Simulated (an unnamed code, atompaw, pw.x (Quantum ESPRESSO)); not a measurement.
**From atom to crystal: PAW (atompaw) potential for Br**

bromine (Br), PAW, made with atompaw 4.2.0.5 (PBEsol, scalar-relativistic). Core [Ar] 3d10, reference 4s2 4p5. Waves: 4s (bound): rc 2.00 bohr; 4s channel at -0.6 Ry: rc 2.00 bohr; 4p (bound): rc 1.90 bohr; 4p channel at 1.7 Ry: rc 2.00 bohr; 4d channel at 0.4 Ry: rc 2.00 bohr. Local part: troulliermartins scheme with l = 3 at 1 Ry, radius 1.95 bohr. Core correction: smooth core density matched at 1.20 bohr. Augmentation charge: sinc compensation charge, radius 1.50 bohr; PAW radius 2.00 bohr; waves and projectors: custom rrkj gramschmidtortho.

Crystal test: fcc Br in pw.x 7.5, no spin, 12³ k-points, Fermi–Dirac smearing 0.01 Ry, cutoffs 40/400 Ry. The reference is all-electron LAPW (unnamed code) with the same functional, mesh and smearing; V0 and B0 come from Birch–Murnaghan fits to the pressures at five volumes. Errors are pseudo minus all-electron; Δ is the rms difference of the E(V) curves that follow from these fits, minima aligned, over ±6 % about the mean V0. Mesh and smearing are coarse, so the numbers serve the comparison and aren't converged zero-temperature values; the lattice is a test structure that the element need not adopt.

```json
{"V (Å³/atom)": "22.895", "P all-electron (GPa)": "2.16", "P pseudo (GPa)": "2.06"}
{"V (Å³/atom)": "23.497", "P all-electron (GPa)": "0.96", "P pseudo (GPa)": "0.87"}
{"V (Å³/atom)": "24.100", "P all-electron (GPa)": "-0.06", "P pseudo (GPa)": "-0.14"}
{"V (Å³/atom)": "24.703", "P all-electron (GPa)": "-0.93", "P pseudo (GPa)": "-1.00"}
{"V (Å³/atom)": "25.305", "P all-electron (GPa)": "-1.67", "P pseudo (GPa)": "-1.73"}
```

All-electron: a0 = 4.583 Å (V0 = 24.06 Å³/atom), B0 = 38.0 GPa.

Pseudopotential: mean pressure error (GPa): -0.08; a0 (Å): 4.579; a0 error (%): -0.07; B0 error (%): +0.2; Δ (meV/atom): 0.4.

Task: At the middle volume, how do free energy and pressure move when the wave cutoff is lowered (ecutrho held at 400 Ry)?

Result:

```
cutoff (Ry)  shift of F (meV/atom)  shift of P (GPa)
         18                  +41.4             -1.26
         24                   +4.6             -0.08
         32                   +2.2             +0.01
```

The 8 pw.x runs together took about 42 s on one core of a shared server CPU.
